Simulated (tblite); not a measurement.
# ZnSnN2 at GFN1-xTB (tblite): moving one setting at a time

Which settings matter? One reference run, then one change at a time; some changes are unwise on purpose.

Method: GFN1-xTB (tblite), atoms fixed, no spin polarisation, in tblite 0.8.0.

**1. The starting structure**

It takes space group R3m (No. 160, trigonal). The conventional cell has a = 3.388 Å, b = 3.388 Å, c = 16.408 Å, α = 90.00°, β = 90.00°, γ = 120.00°. Zn (site symmetry 3m) is surrounded by 4 N at 2.03 to 2.11 Å. Sn (site symmetry 3m) has 4 N at 2.01 to 2.11 Å as nearest neighbours. Around N (site symmetry 3m) lie 1 Sn at 2.01 Å and 3 Zn at 2.03 Å. N (site symmetry 3m) has 1 Zn at 2.11 Å and 3 Sn at 2.11 Å as nearest neighbours.

Coordinates:

```cif
data_structure
_symmetry_space_group_name_H-M 'R3m:H'
_symmetry_Int_Tables_number 160
_cell_length_a 3.3878
_cell_length_b 3.3878
_cell_length_c 16.4075
_cell_angle_alpha 90.000
_cell_angle_beta 90.000
_cell_angle_gamma 120.000
_cell_volume 163.08
loop_
_atom_site_label
_atom_site_type_symbol
_atom_site_symmetry_multiplicity
_atom_site_Wyckoff_symbol
_atom_site_fract_x
_atom_site_fract_y
_atom_site_fract_z
_atom_site_occupancy
Zn1 Zn 3 a 0.66667 0.33333 0.32785 1
Sn1 Sn 3 a 0.33333 0.66667 0.17157 1
N1 N 3 a 0.33333 0.66667 0.29437 1
N2 N 3 a 0.00000 0.00000 0.12287 1
```

The structure type (II-IV-V2 ordering on zincblende lattice) is imposed and need not be the compound's stable one.

**2. The reference run**

run.py

```python
import json
from ase import Atoms
from ase.build import make_supercell
from ase.units import Bohr, GPa, Hartree
from tblite.interface import Calculator

atoms = Atoms(['Zn', 'Sn', 'N', 'N'],
              cell=[[1.693891, 0.977968, 5.46918], [-1.693891, 0.977968, 5.46918], [-0.0, -1.955937, 5.46918]],
              scaled_positions=[[1.005482, 0.005482, 0.005482], [0.495093, 0.495093, 0.495093], [0.372298, 0.372298, 0.372298], [0.877127, 0.877127, 0.877127]],
              pbc=True)
cluster = make_supercell(atoms, [[0, 3, -3], [3, -3, 0], [-1, -1, -1]])
calc = Calculator('GFN1-xTB', cluster.numbers, cluster.positions / Bohr, lattice=cluster.cell[:] / Bohr, periodic=cluster.pbc)
calc.set('temperature', 0.02 / Hartree)
calc.set('max-iter', 150)
res = calc.singlepoint()
levels = res.get('orbital-energies') * Hartree
nv = round(res.get('orbital-occupations').sum() / 2)
cells = len(cluster) // len(atoms)
out = {'energy_per_cell': res.get('energy') * Hartree / cells, 'homo': levels[nv - 1], 'lumo': levels[nv],
       'stress': (-res.get('virial') * Hartree / cluster.get_volume() / GPa).tolist(), 'charges': res.get('charges')[:len(atoms)].tolist(), 'electrons': 2 * nv / cells}
json.dump(out, open('results.json', 'w'))
for key, value in out.items():
    print(key, value)
```

Launch:

```sh
> python run.py
```

The program printed:

```text
------------------------------------------------------------
  cycle        total energy    energy error   density error
------------------------------------------------------------
      1     -250.7923476172  -2.5046903E+02   9.2830373E-01
      2     -257.9948589584  -7.2025113E+00   3.8463172E-01
      3     -258.1805197418  -1.8566078E-01   3.6052561E-01
      4     -261.0207926107  -2.8402729E+00   1.2265774E-01
      5     -260.9385897549   8.2202856E-02   3.8727664E-02
      6     -259.9038270562   1.0347627E+00   8.5269890E-02
      7     -260.8740540048  -9.7022695E-01   3.5870227E-02
      8     -260.8052766333   6.8777371E-02   5.2666937E-02
      9     -261.0013574990  -1.9608087E-01   2.7708338E-02
     10     -261.0527165592  -5.1359060E-02   2.1056361E-02
     11     -261.0399142190   1.2802340E-02   2.1549166E-02
     12     -261.0177996041   2.2114615E-02   2.5930755E-02
     13     -261.0916309610  -7.3831357E-02   9.0303569E-03
     14     -261.0956875820  -4.0566210E-03   6.9758877E-03
     15     -261.1008702351  -5.1826531E-03   3.0916710E-03
     16     -261.1017884281  -9.1819303E-04   1.6246766E-03
     17     -261.1019569272  -1.6849909E-04   1.1464958E-03
     18     -261.1020675651  -1.1063787E-04   6.7789403E-04
     19     -261.1021251850  -5.7619939E-05   1.1250221E-04
     20     -261.1021264895  -1.3045047E-06   5.2411187E-05
     21     -261.1021268580  -3.6853004E-07   7.3670568E-06
------------------------------------------------------------

 total:                                  13.841 sec
energy_per_cell -263.14632465620303
homo -13.30042932489275
lumo -13.300429209920214
stress [[-1.846134859367623, -0.0008161959082206616, 5.334298184046126e-06], [-0.00081619590822084, -1.8470653175498826, 1.2079860764616545e-05], [5.334298184056739e-06, 1.2079860764634832e-05, 2.666265081946318]]
charges [0.30783955786099637, 0.5165869064588622, -0.4366047537748272, -0.38780670851858345]
electrons 16.0
```

It took 14 s on 1 thread of Intel Xeon at 2.60GHz (Ice Lake), shared host; peak memory 0.14 GiB.

No gap; pressure -0.3 GPa. The 108 atoms of the cluster fold only a few k-points onto the zone centre, so gap and energy may not be converged in the cluster's size.

**3. Change: method = IPEA1-xTB**

run.py: that of step 2 with these lines changed.

```diff
@@ -11,3 +11,3 @@
 cluster = make_supercell(atoms, [[0, 3, -3], [3, -3, 0], [-1, -1, -1]])
-calc = Calculator('GFN1-xTB', cluster.numbers, cluster.positions / Bohr, lattice=cluster.cell[:] / Bohr, periodic=cluster.pbc)
+calc = Calculator('IPEA1-xTB', cluster.numbers, cluster.positions / Bohr, lattice=cluster.cell[:] / Bohr, periodic=cluster.pbc)
 calc.set('temperature', 0.02 / Hartree)
```

Launch:

```sh
> python run.py
```

The program printed:

```text
------------------------------------------------------------
  cycle        total energy    energy error   density error
------------------------------------------------------------
      1     -266.9258227802  -2.6694203E+02   9.3589274E-01
      2     -280.8067676784  -1.3880945E+01   4.9150712E-01
      3     -285.4824091600  -4.6756415E+00   4.2167229E-01
      4     -286.8326541528  -1.3502450E+00   2.6174879E-01
      5     -293.2487281471  -6.4160740E+00   3.5607857E-02
      6     -293.3571345178  -1.0840637E-01   9.8650697E-03
      7     -293.3584921406  -1.3576228E-03   7.7069407E-03
      8     -293.3600890454  -1.5969048E-03   2.2731297E-03
      9     -293.3603356951  -2.4664975E-04   1.4612652E-04
     10     -293.3603363714  -6.7627252E-07   9.9481378E-05
     11     -293.3603370172  -6.4580217E-07   8.8191481E-06
------------------------------------------------------------

 total:                                  11.874 sec
energy_per_cell -295.65708795603115
homo -9.041208797429135
lumo -7.639025338711716
stress [[-18.867106763240194, 4.620510845404381e-12, -1.0094912322290164e-12], [4.6203821935029586e-12, -18.86708893831959, 5.8214025215683845e-06], [-1.0094501049987954e-12, 5.821402521528907e-06, -10.879076209339189]]
charges [0.32741468663522255, 0.3346922126136884, -0.37628564283333643, -0.2858214205382217]
electrons 16.0
```

It took 12 s on 1 thread of Intel Xeon at 2.60GHz (Ice Lake), shared host; peak memory 0.14 GiB.

Totals of another method or basis aren't compared here.

**4. Change: accuracy = 10.0**

run.py: that of step 3 with these lines changed.

```diff
@@ -11,5 +11,6 @@
 cluster = make_supercell(atoms, [[0, 3, -3], [3, -3, 0], [-1, -1, -1]])
-calc = Calculator('IPEA1-xTB', cluster.numbers, cluster.positions / Bohr, lattice=cluster.cell[:] / Bohr, periodic=cluster.pbc)
+calc = Calculator('GFN1-xTB', cluster.numbers, cluster.positions / Bohr, lattice=cluster.cell[:] / Bohr, periodic=cluster.pbc)
 calc.set('temperature', 0.02 / Hartree)
 calc.set('max-iter', 150)
+calc.set('accuracy', 10.0)
 res = calc.singlepoint()
```

Launch:

```sh
> python run.py
```

The program printed:

```text
------------------------------------------------------------
  cycle        total energy    energy error   density error
------------------------------------------------------------
      1     -250.7923476590  -2.5046903E+02   9.2830373E-01
      2     -257.9948588458  -7.2025112E+00   3.8463172E-01
      3     -258.1805196219  -1.8566078E-01   3.6052561E-01
      4     -261.0207926362  -2.8402730E+00   1.2265774E-01
      5     -260.9385897801   8.2202856E-02   3.8727662E-02
      6     -259.9038271400   1.0347626E+00   8.5269887E-02
      7     -260.8740540000  -9.7022686E-01   3.5870227E-02
      8     -260.8052766859   6.8777314E-02   5.2666935E-02
      9     -261.0013575215  -1.9608084E-01   2.7708337E-02
     10     -261.0527165941  -5.1359073E-02   2.1056357E-02
     11     -261.0399142669   1.2802327E-02   2.1549160E-02
     12     -261.0177996112   2.2114656E-02   2.5930755E-02
     13     -261.0916309680  -7.3831357E-02   9.0303589E-03
     14     -261.0956875929  -4.0566249E-03   6.9758880E-03
     15     -261.1008702467  -5.1826538E-03   3.0916708E-03
     16     -261.1017884396  -9.1819287E-04   1.6246766E-03
     17     -261.1019569387  -1.6849914E-04   1.1464956E-03
     18     -261.1020675765  -1.1063783E-04   6.7789385E-04
     19     -261.1021251964  -5.7619904E-05   1.1250228E-04
     20     -261.1021265009  -1.3045068E-06   5.2411192E-05
------------------------------------------------------------

 total:                                  11.434 sec
energy_per_cell -263.1463242962993
homo -13.300398672613241
lumo -13.30039855776317
stress [[-1.8461384511497567, -0.0008161974728340331, 5.334697810527628e-06], [-0.0008161974728342115, -1.847068908128233, 1.2080431178874405e-05], [5.334697810538243e-06, 1.2080431178892695e-05, 2.6662604375696612]]
charges [0.30784132860650526, 0.516589916902964, -0.4365476173218137, -0.38780801930860154]
electrons 16.0
```

It took 12 s on 1 thread of Intel Xeon at 2.60GHz (Ice Lake), shared host; peak memory 0.14 GiB.

Neither run has a gap; the energy moves by 0.0 meV/atom.

**5. Change: temperature = 0.1**

run.py: that of step 4 with these lines changed.

```diff
@@ -12,5 +12,4 @@
 calc = Calculator('GFN1-xTB', cluster.numbers, cluster.positions / Bohr, lattice=cluster.cell[:] / Bohr, periodic=cluster.pbc)
-calc.set('temperature', 0.02 / Hartree)
+calc.set('temperature', 0.1 / Hartree)
 calc.set('max-iter', 150)
-calc.set('accuracy', 10.0)
 res = calc.singlepoint()
```

Launch:

```sh
> python run.py
```

The program printed:

```text
------------------------------------------------------------
  cycle        total energy    energy error   density error
------------------------------------------------------------
      1     -250.8041216580  -2.5048080E+02   9.2804996E-01
      2     -258.0115395160  -7.2074179E+00   3.8491342E-01
      3     -258.1405835215  -1.2904401E-01   3.6156235E-01
      4     -261.0386294852  -2.8980460E+00   1.2378778E-01
      5     -261.1057959940  -6.7166509E-02   2.0813607E-02
      6     -261.0736212923   3.2174702E-02   1.7652136E-02
      7     -261.1205820589  -4.6960767E-02   2.6910578E-03
      8     -261.1175631134   3.0189455E-03   5.2576167E-03
      9     -261.1208236903  -3.2605768E-03   2.0478574E-03
     10     -261.1210654546  -2.4176440E-04   1.3088507E-03
     11     -261.1212979621  -2.3250742E-04   3.8446886E-04
     12     -261.1213244494  -2.6487304E-05   7.2228609E-05
     13     -261.1213248446  -3.9518642E-07   2.1279435E-05
     14     -261.1213247911   5.3466522E-08   2.8902275E-05
     15     -261.1213248883  -9.7204179E-08   1.2833673E-05
------------------------------------------------------------

 total:                                  10.808 sec
energy_per_cell -263.16567298998535
homo -13.29910082899902
lumo -13.299100713944645
stress [[-1.8192516784392365, -0.0008163631489519113, 5.334344590142096e-06], [-0.0008163631489520899, -1.8201819527152743, 1.209766151893959e-05], [5.334344590152714e-06, 1.209766151895786e-05, 2.655434522987528]]
charges [0.3079390185452626, 0.5166881597175927, -0.4368708529640086, -0.3877546498318696]
electrons 16.0
```

It took 11 s on 1 thread of Intel Xeon at 2.60GHz (Ice Lake), shared host; peak memory 0.14 GiB.

Neither run has a gap; the energy moves by -4.8 meV/atom.

**6. Change: max-iter = 2**

run.py: that of step 5 with these lines changed.

```diff
@@ -12,4 +12,4 @@
 calc = Calculator('GFN1-xTB', cluster.numbers, cluster.positions / Bohr, lattice=cluster.cell[:] / Bohr, periodic=cluster.pbc)
-calc.set('temperature', 0.1 / Hartree)
-calc.set('max-iter', 150)
+calc.set('temperature', 0.02 / Hartree)
+calc.set('max-iter', 2)
 res = calc.singlepoint()
```

Launch:

```sh
> python run.py
```

The program printed:

```text
[... start of the log left out ...]
------------------------------------------------------------
  cycle        total energy    energy error   density error
------------------------------------------------------------
      1     -250.7923476172  -2.5046903E+02   9.2830373E-01
      2     -257.9948589584  -7.2025113E+00   3.8463172E-01
------------------------------------------------------------

 total:                                   5.044 sec
tblite.exceptions.TBLiteRuntimeError: SCF not converged in 2 cycles
```

Run time: 5.6 s. Hardware: 1 thread of Intel Xeon at 2.60GHz (Ice Lake), shared host; peak memory 0.14 GiB.

The run did not converge.

**7. Change: cluster = 1x1x1**

run.py: that of step 6 with these lines changed.

```diff
@@ -10,6 +10,6 @@
               pbc=True)
-cluster = make_supercell(atoms, [[0, 3, -3], [3, -3, 0], [-1, -1, -1]])
+cluster = make_supercell(atoms, [[0, 1, -1], [1, -1, 0], [-1, -1, -1]])
 calc = Calculator('GFN1-xTB', cluster.numbers, cluster.positions / Bohr, lattice=cluster.cell[:] / Bohr, periodic=cluster.pbc)
 calc.set('temperature', 0.02 / Hartree)
-calc.set('max-iter', 2)
+calc.set('max-iter', 150)
 res = calc.singlepoint()
```

Launch:

```sh
> python run.py
```

The program printed:

```text
------------------------------------------------------------
  cycle        total energy    energy error   density error
------------------------------------------------------------
      1     -25.38556077947  -2.5349636E+01   1.1745236E+00
      2     -27.61523376009  -2.2296730E+00   4.4379182E-01
      3     -27.70905721585  -9.3823456E-02   2.8753564E-01
      4     -27.57526534111   1.3379187E-01   2.3876617E-01
      5     -14.88327331075   1.2691992E+01   8.0984964E-01
      6     -23.10540440527  -8.2221311E+00   5.1969006E-01
      7     -25.18184243303  -2.0764380E+00   3.6509980E-01
      8     -25.92141828314  -7.3957585E-01   2.9586235E-01
      9     -27.32614429183  -1.4047260E+00   1.6425769E-01
     10     -25.98898320311   1.3371611E+00   3.3145987E-01
     11     -25.93273208921   5.6251114E-02   3.3408203E-01
     12     -26.05478372624  -1.2205164E-01   3.3607275E-01
     13     -26.31445051905  -2.5966679E-01   3.1247934E-01
     14     -26.75867285372  -4.4422233E-01   2.6837608E-01
     15     -27.29064923103  -5.3197638E-01   1.9281861E-01
     16     -26.44653265059   8.4411658E-01   3.0221255E-01
     17     -26.41650112521   3.0031525E-02   3.0824868E-01
     18     -27.78090503784  -1.3644039E+00   9.9396245E-02
     19     -26.79031638761   9.9058865E-01   2.6720341E-01
     20     -27.63961489349  -8.4929851E-01   1.1788850E-01
     21     -27.74583151231  -1.0621662E-01   7.5900247E-02
     22     -27.69903566420   4.6795848E-02   9.2734926E-02
     23     -27.81335222226  -1.1431656E-01   2.8365519E-02
     24     -27.81553649823  -2.1842760E-03   2.6038856E-02
     25     -27.81171706129   3.8194369E-03   3.0957384E-02
     26     -27.81582511204  -4.1080507E-03   2.5681877E-02
     27     -27.82436371271  -8.5386007E-03   8.6540618E-03
     28     -27.82548433080  -1.1206181E-03   8.5426494E-04
     29     -27.82547862588   5.7049212E-06   1.0809883E-03
     30     -27.82548687859  -8.2527154E-06   6.5746911E-04
     31     -27.82548544338   1.4352093E-06   7.3905126E-04
     32     -27.82549185848  -6.4150962E-06   2.9979549E-04
     33     -27.82549130250   5.5597977E-07   3.4812697E-04
     34     -27.82549248290  -1.1803988E-06   1.9956414E-04
     35     -27.82549297614  -4.9324239E-07   7.4490935E-05
     36     -27.82549300323  -2.7091708E-08   5.9763408E-05
     37     -27.82549303451  -3.1272776E-08   3.6896568E-05
     38     -27.82549305289  -1.8383272E-08   8.0263652E-06
------------------------------------------------------------

 total:                                   0.448 sec
energy_per_cell -252.39007759350807
homo -14.342126441052022
lumo -14.31937925075662
stress [[27.342541522720715, -0.0028468420587891776, 1.5459518176187802e-05], [-0.0028468420587892604, 27.33923033976276, 1.7374203943084785e-05], [1.5459518176199312e-05, 1.7374203942946122e-05, 27.28263436403518]]
charges [0.39585575500776576, 0.757933383712654, -0.5513303861291221, -0.6024245747876489]
electrons 16.0
```

Run time: 1.1 s. Hardware: 1 thread of Intel Xeon at 2.60GHz (Ice Lake), shared host; peak memory 0.094 GiB.

Against the reference run the gap moves by +0.02 eV and the energy by +2689.1 meV/atom. One cell at the zone centre alone can't describe the crystal.

**8. Results**

| change | ends | gap (eV) | energy (meV/atom) | pressure (GPa) | time |
| --- | --- | --- | --- | --- | --- |
| none | converged | 0.00 | 0 | -0.3 | 14 s |
| method = IPEA1-xTB | converged | +1.40 | – | -15.9 | 12 s |
| accuracy = 10.0 | converged | 0.00 | 0.0 | 0.0 | 12 s |
| temperature = 0.1 | converged | 0.00 | -4.8 | 0.0 | 11 s |
| max-iter = 2 | not converged | – | – | – | 5.6 s |
| cluster = 1x1x1 | converged | +0.02 | +2689.1 | +27.7 | 1.1 s |

The first row holds values, the others changes from it. Keys are the program's: temperature in eV (tblite) or K (CP2K), cutoffs in Ry, CUTOFP in Å. Among the numerical settings, cluster = 1x1x1 moves the energy most (+2689.1 meV/atom). 1 of the 5 changes gave no result. The changed runs test settings; they are no properties of the crystal.
